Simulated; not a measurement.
**Structures of In₃W: which is lowest?**

Plane-wave DFT with scalar-relativistic PAW potentials, cutoff 420 eV, Γ-centred meshes chosen by cell and gap, Gaussian smearing with energies taken to zero width. Every cell was relaxed (cell and atoms) in a run of its own, within the symmetry of its start. Functional: PBE.

Relaxed structures (starts from databases or built by putting these elements on another compound's sites):
A. Pm-3m, 4 atoms in the computed cell, a = 4.379 Å; sites (symmetry × multiplicity) In 4/mm.m × 3, W m-3m × 1; start: built
B. Pm-3n, 8 atoms in the computed cell, a = 5.545 Å; sites (symmetry × multiplicity) In -4m.2 × 6, W m-3. × 2; start: built
C. P6_3/mmc, 8 atoms in the computed cell, a = 4.769 Å, c = 9.162 Å; sites (symmetry × multiplicity) In -6m2 × 2 + 3m. × 4, W -6m2 × 2; start: built

Rank them by energy. Could pressure change the order?

| structure | group | E − E(lowest) (meV/atom) | V (Å³/atom) | gap on mesh (eV) |
| --- | --- | --- | --- | --- |
| C | P6_3/mmc | 0.0 | 22.55 | 0.00 |
| B | Pm-3n | 95 | 21.32 | 0.00 |
| A | Pm-3m | 134 | 20.99 | 0.00 |

C is lowest, 95 meV/atom under B. B is denser by 1.24 Å³/atom, so pressure favours it: ΔE/ΔV, with ΔE in eV and 1 eV/Å³ = 160.2 GPa, gives about 12 GPa for equal enthalpy if both cells were rigid, a rough figure since the two compress differently. Other structures may lie lower than all of these, and vibrations aren't counted.

Spin-orbit coupling is left out, which matters for the bands of heavy elements.

Run times: 3 timed runs behind this (PBE cell relaxation; inputs of 4 to 8 atoms) needed 50 s to 3.6 min of wall time each, on one thread of Arm Neoverse V1. Launch command: `dft run input.yaml --threads 1 --pin off --max-ram 2560MiB --backend cpu --events-out ev --progress --plain --runs-dir out`. The hosts were shared with other jobs. The program was a development build.
